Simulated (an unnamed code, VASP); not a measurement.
SiGe in VASP and in the unnamed code

```
Si Ge
1.0
     3.92065    0.00000    0.00000
    -1.96033    3.39538    0.00000
     0.00000    0.00000   18.67602
Si Ge
2 2
Cartesian
  0.0000 2.2636 5.0880
  -2.6138 5.6590 9.6760
  1.9603 1.1318 4.5000
  -0.6534 4.5272 9.0880
```

Alike in both runs: task single point; functional PBE; dispersion D3(BJ); k mesh 9 × 9 × 1; occupations gaussian, width 0.1 eV; no spin polarisation.

|  | VASP | unnamed code |
| --- | --- | --- |
| version | VASP 6.6.1 | unnamed code |
| potentials or method | VASP PAW PBE potentials, release 64 (Si, Ge_d) | scalar-relativistic, plane waves, PAW |
| plane-wave cutoff (eV) | 520 | 420 |
| valence electrons in the cell | 36 | 36 |

```tsv
	VASP	unnamed code	unnamed code less VASP
gap on the k mesh at the Fermi level (eV)	0.48	0.48	0.000
least direct gap on the mesh (eV)	0.48	0.48	0.000
rms of the force components (eV/Å)	0.046	0.049	+0.0029
```

With one functional, cell and mesh, what is left measures potentials, basis and numerics.

Time and hardware:

- unnamed code: 25 s of wall time on 1 thread of an Arm Neoverse V1, started by `dft run input.yaml --threads 1 --pin off --max-ram 3072MiB --backend cpu --events-out ev --progress --plain --runs-dir out`.

Each run was timed once on a host shared with other jobs, which can slow it. A run may also have computed things that aren't shown. The unnamed code was a development build. These times show the scale of the cost.
